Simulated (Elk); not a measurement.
# Structure and magnetism of virtual metals along a row

Elk 11.2.3 (with local patches), all-electron APW+lo under PBEsol, scalar-relativistic bands without spin–orbit coupling, R·Kmax = 7.5, k spacing 0.17 Å⁻¹, smearing 0.05 to 0.08 eV. Each row is a metal of one kind of atom with the nuclear charge Z (fractional values are virtual atoms), in bcc, fcc and hcp (c/a = 1.62) at the volume given, which was set and not relaxed, so trends mix Z with V. N(EF) comes from the interpolated density of states. Between Z = 23.5 and 28.9 each structure takes the lower of its ferromagnetic and non-magnetic solutions, and antiferromagnetic order, which Cr and Mn prefer, wasn't tried; elsewhere spin is left out. Energies are extrapolated to zero smearing and carry up to 10 meV/atom of mesh noise.

| Z | V (Å³/atom) | fcc − bcc (meV/atom) | hcp − bcc (meV/atom) | moment bcc (μB) | moment fcc (μB) | N(EF) bcc (states/eV) | sphere radius (bohr) |
| --- | --- | --- | --- | --- | --- | --- | --- |
| 19.77 | 51.91 | 0 | -5 | – | – | 0.93 | 2.60 |
| 20.27 | 39.34 | -25 | -9 | – | – | 1.79 | 2.60 |
| 27.41 | 10.87 | ? | -176 | ? | ? | 2.02 | 2.17 |
| 28.43 | 11.35 | -46 | -29 | 0.00 | 0.00 | 1.26 | 2.20 |
| 28.74 | 11.68 | -40 | -26 | 0.00 | 0.00 | 0.38 | 2.22 |

(1) Give the missing entry: row "27.41", column "moment bcc (μB)".

(2) Give the missing entry: row "27.41", column "moment fcc (μB)".

(3) What belongs in the row "27.41", column "fcc − bcc (meV/atom)"?

## Answers

(1) 1.30.

(2) 1.25.

(3) -160.

Run times: 24 timed runs behind this took 12 s to 14 min of wall time each (median 61 s), on one thread of Arm Neoverse N1. Launch command: `OMP_NUM_THREADS=1 elk`. The hosts were shared with other jobs.
